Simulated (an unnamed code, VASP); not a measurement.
CsH: VASP beside the unnamed code

```
CELL_PARAMETERS angstrom
3.81309 0.00000 0.00000
0.00000 3.81309 0.00000
0.00000 0.00000 3.81309
ATOMIC_POSITIONS crystal
Cs 0.00000 0.00000 0.00000
H 0.50000 0.50000 0.50000
```

Alike in both runs: task single point; functional HSE06; k mesh 4 × 4 × 4; no spin polarisation.

```csv
,VASP,unnamed code
version,VASP 6.6.1,unnamed code
potentials or method,"VASP PAW PBE potentials, release 64 (Cs_sv, H)",plane waves
plane-wave cutoff (eV),520,420
occupations,"gaussian, width 0.01 eV",fixed
valence electrons in the cell,10,10
```

VASP gave:

| Item | Value |
| --- | --- |
| gap on the k mesh at the Fermi level (eV) | 3.58 |
| pressure (GPa) | 0.2 |

Problem. Which values does the unnamed code return?

Solution. gap on the k mesh at the Fermi level (eV): 3.62; pressure (GPa): 0.2.

The unnamed code warned: «stress_exchange_threshold_loose».

Caveats: the PAW data sets were made with another functional, which shifts forces and pressure a little (VASP); spin-orbit coupling is left out, which moves the levels of the heavy elements. A k mesh can miss the band edges.

Run times:

|  | VASP | unnamed code |
| --- | --- | --- |
| wall time | not given | 19 s |
| run on | 1 core | 4 threads |
| processor | Intel Xeon Platinum 8375C (Ice Lake) | not recorded |
| launch command | `mpirun -np 1 vasp_std > vasp.out` | `dft run input.yaml --threads 4 --pin off --max-ram 3686MiB --backend cpu --events-out ev --progress --plain --runs-dir out` |

Each time is that of a single run on a shared host, so it is rough. A run may also have computed things that aren't shown. The unnamed code was a development build. These times show the scale of the cost.
